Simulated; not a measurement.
BaF2: a prediction, then the measurements

All numbers below come from DFT PBE, scalar-relativistic, plane waves, PAW.

Cutoff 420 eV; k points 6×6×6 on the computed 3-atom cell (Γ-centred); Gaussian smearing, width 0.02 eV; no spin polarisation.

Relaxed structure:

```yaml
crystal:
  lattice:
    - [0.00000, 3.12312, 3.12312]
    - [3.12312, 0.00000, 3.12312]
    - [3.12312, 3.12312, 0.00000]
  atoms:
    - { symbol: Ba, position: [0.00000, 0.00000, 0.00000] }
    - { symbol: F, position: [0.75000, 0.75000, 0.75000] }
    - { symbol: F, position: [0.25000, 0.25000, 0.25000] }
```

* Space group: Fm-3m (No. 225)
* Volume per atom: 137.0 bohr³
* Formation energy from the elements' standard states (uncorrected): -3.894 eV/atom
* Kohn–Sham band gap: 6.73 eV, indirect from (0.000, 0.229, -0.229) to Γ
* Orbital (Löwdin) character of the top 1 eV of the valence band: F 2p 95 %
* Electron masses at the edge by direction of the standard setting (m_e; one valley, along these axes only; no spin-orbit coupling): x: 0.49; y: 0.49; z: 0.49
* Hole masses at the edge by direction of the standard setting (m_e; one valley, along these axes only; no spin-orbit coupling): x: 2.5; y: 5.6; z: 5.6
* Bulk modulus: 54 GPa
* Its pressure derivative: 4.7
* Bader charge by site (e): Ba (1 in the cell) 1.69, F (2 in the cell) -0.84

Spin-orbit coupling is left out, which matters for the bands of heavy elements.

**Against measurements.**

A measured lattice constant a of BaF2 is 6.2 Å (300 K; a printed reference work (data compilation)); the calculated 6.246 Å exceeds it by 0.7 %. The calculation is for 0 K without zero-point motion.

It comes from a database structure that was distorted and then relaxed. Kohn–Sham gaps at this level usually fall short of measured ones.

Wall-clock times with 3 atoms in the input, where recorded: PBE cell relaxation, 4.8 s; PBE single point, 19 s. They ran on one thread of Intel Xeon Platinum 8223CL (Skylake/Cascade Lake). Launch command: `dft run input.yaml --threads 1 --pin off --max-ram 2560MiB --backend cpu --events-out ev --progress --plain --runs-dir out`. Each time covers all that its run computed. The hosts were shared, so the times are rough. The program was a development build.
